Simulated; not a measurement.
# MoSe2: the cost of one run

Method: DFT LDA+D3(BJ), scalar-relativistic, plane waves, PAW.

1 further run of the same task is left out (it didn't finish).

### Step 1. The starting structure

Symmetry: R3m, No. 160, trigonal system. Conventional cell: a = 3.292 Å, b = 3.292 Å, c = 19.392 Å, α = 90.00°, β = 90.00°, γ = 120.00°. Mo (site symmetry 3m) is surrounded by 6 Se at 2.49 Å. Around Se (site symmetry 3m) lie 3 Mo at 2.49 Å.

As a file:

```xyz
3
Lattice="1.6460 0.9503 6.4640 -1.6460 0.9503 6.4640 0.0000 -1.9006 6.4640" Properties=species:S:1:pos:R:3 pbc="T T T"
Mo    0.0000    0.0000   12.9286
Se    0.0000    0.0000    4.8551
Se    0.0000    0.0000    8.0806
```

The structure comes from the Crystallography Open Database.

(A quick probe on a coarse mesh, which set the mesh and smearing, is not shown.)

### Step 3. Coarse relaxation

The input, input.yaml:

```yaml
crystal:
  lattice:
    - [1.6460009463, 0.9503190894, 6.464]
    - [-1.6460009463, 0.9503190894, 6.464]
    - [0.0, -1.9006381789, 6.464]
  atoms:
    - { symbol: Mo, position: [0.6667, 0.6667, 0.6667] }
    - { symbol: Se, position: [0.2503666667, 0.2503666667, 0.2503666667] }
    - { symbol: Se, position: [0.4167, 0.4167, 0.4167] }
basis:
  ecutwfc: 420
kpoints:
  mp_grid: { grid: [9, 9, 9] }
hamiltonian:
  xc: lda
  pseudopotentials: { kind: paw, paw: { folder: soft_1 } }
  dispersion: d3bj
scf:
  occupations: { method: gaussian, width: 0.1 }
output:
  forces: true
  stress: true
  eigenvalues: true
relax:
  adjacent_minimum: "off"
  f_tol: 0.05
  max_steps: 80
  cell: { stress_tol: 0.5 }
```

Run with:

```
$ dft run input.yaml --threads 1 --pin off --max-ram 2048MiB --backend cpu --events-out ev --progress --plain --runs-dir out
```

What time and memory should one allow on 1 thread of Arm Neoverse N1, shared host?

About 2.5 min, with a peak of 0.39 GiB.
